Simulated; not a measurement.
# Stability checks on a candidate for LiBH₄

The cell was found from a structure generator's guess, not taken from experiment.

Computed with DFT PBE, scalar-relativistic, plane waves, PAW. Settings of the last relaxation (6-atom cell): 420 eV, 6×6×6 k points, Gaussian smearing of 0.02 eV, no spin polarisation.

```
Li B H
1.0
     2.09313    1.20847    3.64800
    -2.09313    1.20847    3.64800
     0.00000   -2.41694    3.64800
Li B H
1 1 4
Cartesian
  0.0000 0.0000 10.1967
  0.0000 0.0000 5.6528
  0.0000 1.1291 5.1914
  -0.9778 -0.5645 5.1914
  0.0000 0.0000 6.8804
  0.9778 -0.5645 5.1914
```

The zero of energy is the elements' standard structures at the same level (H₂ as a molecule); no fitted shifts are applied.

Task: These tests were run: energy against the elements; phonons on a 2×2×2 q mesh. What do they show?

Result:

```
                       test                             result
energy against the elements                     −0.278 eV/atom
  phonons on a 2×2×2 q mesh  imaginary modes down to 271i cm⁻¹
```

It fails one test: phonons on a 2×2×2 q mesh. So it isn't even a local minimum.

Weakly bound directions are ill-defined at this level, which has no dispersion term. With hydrogen, zero-point motion can shift formation energies by some tens of meV/atom. The run for the phonons used a 6×6×6 k mesh.

Wall times, where recorded: PBE single point (6 atoms), 0.57 s; PBE cell relaxation (6 atoms), 1.4 s; PBE phonon run, 44 s. They ran on 4 threads of Arm Neoverse V2. Launch command: `dft run input.yaml --threads 4 --pin off --max-ram 8192MiB --backend cpu --events-out ev --progress --plain --runs-dir out`. Each time covers all that its run computed. The hosts were shared with other jobs. The program was a development build.
